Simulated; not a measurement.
input.yaml

```yaml
crystal:
  lattice:
    - [3.6291891278, 0.0, 0.0]
    - [-1.8145945639, 3.1429699798, 0.0]
    - [0.0, 0.0, 12.2313597748]
  atoms:
    - { symbol: Nd, position: [0.0, 1.0, 1.0], spin: 3.575 }
    - { symbol: Nd, position: [0.0, 1.0, 0.5], spin: 3.575 }
    - { symbol: Nd, position: [0.3333333333, 0.6666666667, 0.75], spin: -3.628 }
    - { symbol: Nd, position: [0.6666666667, 0.3333333333, 0.25], spin: -3.628 }
hamiltonian:
  xc: pbe
  pseudopotentials:
    kind: paw
    paw:
      Nd: "pseudopotentials/Nd.paw"
basis:
  ecutwfc: 420
  fft_grid_basis: typed
kpoints:
  mp_grid: { grid: [13, 13, 4], shift: [0, 0, 0] }
magnetization:
  spin_polarized: true
scf:
  occupations: { method: fermi_dirac, width: 0.05 }
```

and its output:

```
band count auto-derived: 59 (N_el = 56.0; filled up to band 28; 43 by the electrons, moments and atoms)
Engine: dft, x86_64-unknown-linux-gnu
Pseudopotentials: kind: paw
Pseudopotential: Nd, paw, valence charge 14, recommended cutoff 420 eV (normal) 
Functional definition: PBE
  parameter kappa = 0.804
  parameter beta = 0.06672455060314922
  exchange = pbe_x(kappa = kappa, mu = beta*pi^2/3)
  correlation = pbe_c(beta = beta)
Crystal: 4 atoms, lattice volume = 139.516 Å³
Basis set: ecut = 420 eV, 2669 PW (Γ)
Bands: 59, of which v1, the nominal top of the filled ones, is band 28 counted from 1 (27 counted from 0)
Symmetry: 24 space group operations
Space group: P63/mmc (ITA 194), of the structure as read, at distance tolerance 5.2e-5 Å
Magnetic group: BNS 194.263 (UNI 1493), of the structure as read, at distance tolerance 5.2e-5 Å
k-points: 63 of 676
Non-local potential: Nd, projectors of the file, l = 0: 3, l = 1: 2, l = 2: 2, l = 3: 3
PAW form: soft (Blöchl's): semilocal exchange-correlation on the pseudo side does not see the compensation charge
PAW one-centre angular grid: Nd, 590 points (default); XC on 64 Gauss nodes
Initial density: superposition of atomic densities (chi_scale 0.1, normalization cell)
Starting moments: Σ|m| = 14.406 μB on 4 of 4 sites
Initial wavefunctions: pseudopotential atomic-orbital guess
Functional: x = pbe(κ = 0.804, μ = 0.2195149727645171), c = pbe(β = 0.06672455060314922)
iter 1 solved again at ethr=2.28e-4 eV; its pass at ethr=3.10e-3 eV (dr2=1.28e-1 eV) is discarded
SCF iter   1: F=—  HF=-29319.096288 eV  |F-HF|=—  |Δ(HF+E_count)|=         —  Δρ=5.07e-2 (↑5.07e-2 ↓5.07e-2)  dr2=1.31e-1  dr2_m=3.25e0  M=-0.105 μB ∫|m|=14.121 μB  β_m=0.30  ethr=2.28e-4  ⟨swp⟩=3.0  Hψ=33598  notcnv=0
Mixer restart at iter 1: flushing history
spin=Collinear: Kerker preconditioning applied to the charge; magnetization (m = ρ↑ − ρ↓) channel mixes plain (no charge-response kernel on spin).
SCF iter   2: F=—  HF=-29320.284069 eV  |F-HF|=—  |Δ(HF+E_count)|=         —  Δρ=3.72e-2 (↑3.72e-2 ↓3.71e-2)  dr2=3.74e-2  dr2_m=1.74e0  M=-0.097 μB ∫|m|=14.299 μB  β_m=0.30  ethr=2.28e-4  ⟨swp⟩=2.0  Hψ=14862  notcnv=0
Mixer restart at iter 2: flushing history
...
SCF converged after 2 iterations
Stability not told: the lowest value that the SCF's own minimisation read on its close, 7.2e-2 (residual 6.0e-3), is positive but too near zero to vouch for directions that it does not look along: no lower mode is shown, and none is ruled out
Magnetization: -0.0397 μB (27.9802 up, 28.0198 down)
Absolute magnetization: 15.2273 μB (∫|ρ↑−ρ↓|, with the PAW one-centre terms)
Spin contamination: 7.2670 ħ² per cell (⟨S²⟩ above its minimum at these occupations)
Per-site moments (μB) at R_I (Å): [(3.5876748546568438, 1.4970405152143826), (3.587674854656842, 1.4970405152143826), (-3.6013765695956694, 1.4970405152143826), (-3.601376569595669, 1.4970405152143826)]
Free energy (F): -29323.505623 eV
Harris-Foulkes:  -29323.505623 eV  (|F-HF|=6.40e-8)
Internal energy: -29323.408900 eV  (E = F + TS)
E sigma→0 (E₀):  -29323.457262 eV
Entropy (-TS):   -0.096723 eV (-24.181 meV/atom)
Fermi energy:    11.747417 eV
--- Per-component energies (eV) ---
  E_band       = -78.814978
  E_kinetic    = 1426.132904
  E_local      = -3082.143472  (includes V_loc(G=0)·N_el)
  E_nonlocal   = 216.558580
  E_hartree    = 1219.492909
  E_xc         = -889.310657
  E_vxc        = -958.870044  (∫ρ·V_xc dr)
  E_paw        = -23225.043835  (= ΣΔE_a)
  E_vpaw       = -119.478118  (= ΣTr[D̂ρ^β])
  E_aug_tail   = -0.000000  (compensation charges beyond the density's cutoff)
  E_ewald      = -4989.095330
  E_smearing   = -0.096723  (= −TS)
  E_closure    = 0.000000  (closes the sum)
  Σ components = -29323.505623   (vs F -29323.505623, Δ=0.00e0)
--- Band table (eV; the first three rows and the last of 154) ---
  k-point 0 ↑: bands = ["-25.5597", "-25.5578", "-23.9686", "-23.9656", "-7.0314", "-6.8507", "-6.3479", "-6.3479", "-6.3452", "-6.3452", "-5.6411", "-5.4013", "-5.0545", "-5.0545", "-5.0508", "-5.0508", "8.0718", "9.1665", "9.8311", "10.1795", "11.3371", "11.3371", "11.3396", "11.3428", "11.3510", "11.3510", "11.4205", "11.5369", "12.2699", "12.2852", "12.3347", "12.3347", "12.3594", "12.3594", "12.5179", "13.1754", "13.3510", "13.4048", "13.4048", "13.4479", "13.4479", "13.5286", "13.5713", "13.7466", "13.7568", "13.7568", "13.7712", "13.7712", "13.9810", "14.1197", "14.1197", "14.1437", "14.4564", "14.4564", "14.5331", "14.5331", "14.5458", "14.5484", "14.5661"]
  k-point 1 ↑: bands = ["-25.5594", "-25.5581", "-23.9681", "-23.9661", "-7.0082", "-6.8812", "-6.3475", "-6.3475", "-6.3456", "-6.3456", "-5.6020", "-5.4332", "-5.0540", "-5.0540", "-5.0514", "-5.0514", "8.1800", "8.8960", "9.9890", "10.1743", "11.3390", "11.3390", "11.3403", "11.3424", "11.3489", "11.3489", "11.4447", "11.5259", "12.2702", "12.2828", "12.3380", "12.3380", "12.3555", "12.3555", "12.6476", "13.2404", "13.2474", "13.4113", "13.4113", "13.4414", "13.4414", "13.5244", "13.5730", "13.6935", "13.7614", "13.7614", "13.7846", "13.7846", "13.9846", "14.0754", "14.1507", "14.1507", "14.4170", "14.4170", "14.4783", "14.4783", "14.5415", "14.5438", "14.5644"]
  k-point 2 ↑: bands = ["-25.5588", "-25.5588", "-23.9671", "-23.9671", "-6.9482", "-6.9482", "-6.3466", "-6.3466", "-6.3466", "-6.3466", "-5.5142", "-5.5142", "-5.0527", "-5.0527", "-5.0527", "-5.0527", "8.4818", "8.4818", "10.1320", "10.1320", "11.3414", "11.3414", "11.3439", "11.3439", "11.3439", "11.3439", "11.4922", "11.4922", "12.2764", "12.2764", "12.3465", "12.3465", "12.3465", "12.3465", "12.9567", "12.9567", "13.4264", "13.4264", "13.4264", "13.4264", "13.4273", "13.4273", "13.5895", "13.5895", "13.7814", "13.7814", "13.7814", "13.7814", "14.0041", "14.0041", "14.2584", "14.2584", "14.2584", "14.2584", "14.5169", "14.5169", "14.5169", "14.5169", "14.5399"]
  k-point 76 ↓: bands = ["-25.4347", "-25.4347", "-23.8651", "-23.8651", "-7.0928", "-7.0693", "-6.9428", "-6.9320", "-6.7108", "-6.6972", "-5.8217", "-5.7852", "-5.6714", "-5.6529", "-5.4604", "-5.4132", "10.9210", "10.9597", "11.0878", "11.2457", "11.2848", "11.3203", "11.3863", "11.4490", "11.5948", "11.6463", "11.7446", "11.8329", "11.8671", "11.9554", "12.1275", "12.1571", "12.1842", "12.2255", "12.2296", "12.3970", "12.4154", "12.5467", "12.6735", "13.0428", "13.3025", "13.4608", "13.5917", "13.6315", "13.6548", "13.6939", "13.7281", "13.8141", "14.1581", "14.1716", "14.3510", "14.3746", "14.3927", "14.4216", "14.4789", "14.4894", "14.8333", "14.9267", "15.9065"]
```

The f occupation was not exhaustively searched.

Cost: the run behind this (4 atoms in its input) needed 10 min (wall time) on 4 threads (processor not recorded). The program was a development build.
